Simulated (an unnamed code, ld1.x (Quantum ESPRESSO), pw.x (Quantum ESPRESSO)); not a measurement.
# tantalum: does the PAW potential hold in the solid?

```
Element                 : tantalum (Ta)
Generator               : ld1.x (Quantum ESPRESSO) 7.5
Type                    : PAW
Functional              : PBEsol
Relativity              : scalar-relativistic
Frozen core             : [Kr] 4d10 4f14
Valence charge          : 13
Reference configuration : 5s2 5p6 5d3 6s2 6p0
Partial waves           : 5s (bound): rcut 1.60, rcutus 1.70 bohr; 6s (bound): rcut 1.60, rcutus 1.70 bohr; 5p (bound): rcut 1.85, rcutus 2.15 bohr; 6p (bound, empty): rcut 1.85, rcutus 2.15 bohr; 5d (bound): rcut 1.35, rcutus 1.70 bohr; 5d channel at 0.15 Ry: rcut 1.35, rcutus 1.70 bohr
Local potential         : all-electron potential smoothed inside 1.70 bohr (lloc = -2)
Core correction         : Bessel-smoothed model core, default radius (core density twice the valence density)
Augmentation charge     : BESSEL, radius 1.40 bohr
```

Atomic tests: cutoffs needed: 35 Ry and 45 Ry (the cutoffs (Ry, on a coarse ladder) from which the occupation-weighted sum of valence levels, in a spherical-Bessel basis at the reference potential, stays within 10 and 1 mRy of its value at 400 Ry); ghost test: no extra level below or beside the all-electron valence levels (s, p, d, f tested) (spherical-Bessel basis up to 400 Ry, 20 bohr box); largest excitation error: -197 meV (all-electron minus pseudo) for 5s1 5p6 5d3 6s2 6p0, out of 7 test configurations.

Crystal test: diamond Ta in pw.x 7.5, no spin, 8³ k-points, Fermi–Dirac smearing 0.01 Ry, cutoffs 55/440 Ry. The reference is all-electron LAPW (unnamed code) with the same functional, mesh and smearing; V0 and B0 come from Birch–Murnaghan fits to the pressures at five volumes. Errors are pseudo minus all-electron; Δ is the rms difference of the E(V) curves that follow from these fits, minima aligned, over ±6 % about the mean V0. Mesh and smearing are coarse, so the numbers serve the comparison and aren't converged zero-temperature values; the lattice is a test structure that the element need not adopt.

| V (Å³/atom) | P all-electron (GPa) | P pseudo (GPa) |
| --- | --- | --- |
| 25.755 | 4.05 | 2.83 |
| 26.432 | 1.87 | 0.77 |
| 27.110 | -0.09 | -1.08 |
| 27.788 | -1.84 | -2.75 |
| 28.465 | -3.42 | -4.25 |

All-electron: a0 = 6.006 Å (V0 = 27.08 Å³/atom), B0 = 74.4 GPa.

Pseudopotential: mean pressure error (GPa): -1.01; a0 (Å): 5.978; a0 error (%): -0.46; B0 error (%): -1.0; Δ (meV/atom): 6.1.

Problem. At the middle volume, how do free energy and pressure move when the wave cutoff is lowered (ecutrho held at 440 Ry)?

Solution.

| cutoff (Ry) | shift of F (meV/atom) | shift of P (GPa) |
| --- | --- | --- |
| 25 | +497.4 | -12.42 |
| 33 | +42.2 | -1.41 |
| 44 | +7.1 | +0.00 |

The run at the middle volume (29 k-points, 8 iterations) took about 38 s on one core of a shared host (Neoverse-V1, 32 threads, 247 GiB, load 25).
